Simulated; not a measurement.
**Two states of HfVF6**

```
F V Hf
1.0
    -0.07379    4.29646    4.18881
     4.11271    0.12890    3.98612
     4.01217    3.99322    0.22945
F V Hf
6 1 1
Direct
  0.25458 0.24671 0.76736
  0.71673 0.76518 0.28616
  0.76518 0.23531 0.23550
  0.25879 0.73292 0.76433
  0.23377 0.76797 0.23658
  0.78190 0.23376 0.75514
  0.49705 0.48374 0.49922
  0.98073 0.02093 0.01401
```

Method: r2SCAN; PAW, plane waves to 500 eV, 4×4×4 (shifted by 0.5, 0.5, 0 steps) mesh, fermi-dirac occupations (width 0.038 eV), atoms fixed.

State A: no moments (no spin polarisation). State B: V7 up (collinear spin).

Problem. Compare the two self-consistent states.

Solution. State B is lower by 352.5 meV an atom at zero smearing; in free energy at this smearing B lies -347.8 meV an atom from A.

| state | free energy (meV/atom) | largest moment in a small sphere (μB) | net moment (μB/cell) | gap on mesh (eV) | pressure (GPa) | largest force (eV/Å) |
| --- | --- | --- | --- | --- | --- | --- |
| A | 347.8 | 0.00 | 0.00 | metal | 5.0 | 7.04 |
| B | 0.0 | 2.11 | 3.00 | 2.31 | 6.2 | 7.02 |

Origin: a strained cell with displaced atoms, so it need not be a known compound. Caveats: an odd or shifted mesh can miss the band edges, so this level's true gap may be smaller; atoms or cell far from equilibrium; odd electron count without spin polarisation, so a magnetic state may lie lower; the Fermi level lies in a narrow band between gaps, which spin or distortion may split; correlation that this level lacks may open a gap in such a compound; the k mesh is coarse if the cell is a metal.

Run times: of two timed runs behind this (inputs of 8 atoms), the shorter took 4.2 min of wall time and the longer 5.8 min, on one thread (processor not recorded). The program was a development build.
